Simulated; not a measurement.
# LDA, PBE, PBEsol and r²SCAN on LiF

```xyz
2
Lattice="0.0000 2.1826 2.1826 2.1826 0.0000 2.1826 2.1826 2.1826 0.0000" Properties=species:S:1:pos:R:3 pbc="T T T"
Li    0.0000    0.0000    0.0000
F     1.0913    1.0913    1.0913
```

Atoms are numbered in the order listed.

Conventional cell: a = 4.365 Å, b = 4.365 Å, c = 4.365 Å, α = 90.00°, β = 90.00°, γ = 90.00°. Li (atom 1) is surrounded by 4 F at 1.89 Å. F (atom 2) is surrounded by 4 Li at 1.89 Å.

The cell was built from the zincblende type and relaxed in the same program, and has space group F-43m; it needn't be a known or the stable phase.

One fixed cell is solved with several functionals by full-potential LAPW, scalar-relativistically. A positive pressure means that the functional wants a larger cell.

Numerical set-up: a Γ-centred 16×16×16 k mesh, Fermi–Dirac smearing of 0.03 eV, basis error target 0.5 meV/atom, no spin polarisation.

Task: Order the settings by the pressure that they give at this fixed cell, lowest first.
A. LDA
B. PBE
C. PBEsol
D. r²SCAN

Result: A (-5.67 GPa), D (-2.76 GPa), C (-1.97 GPa), B (-0.06 GPa).

```csv
setting,P (GPa),gap over the k mesh and a high-symmetry path (eV),"lowest level at Γ above −25 eV, from the valence-band top or, without a gap, the Fermi level (eV)"
PBE,-0.06,7.64,-19.25
LDA,-5.67,7.32,-18.85
PBEsol,-1.97,7.47,-19.13
r²SCAN,-2.76,8.37,-20.39
```

Run times: 4 timed runs behind this (inputs of 2 atoms) needed 19 to 21 s of wall time each, on one thread (processor not recorded). Launch command of the longest: `dft run input.yaml --threads 1 --pin off --max-ram 2048MiB --backend cpu --events-out ev --progress --plain --runs-dir out`. The program was a development build.
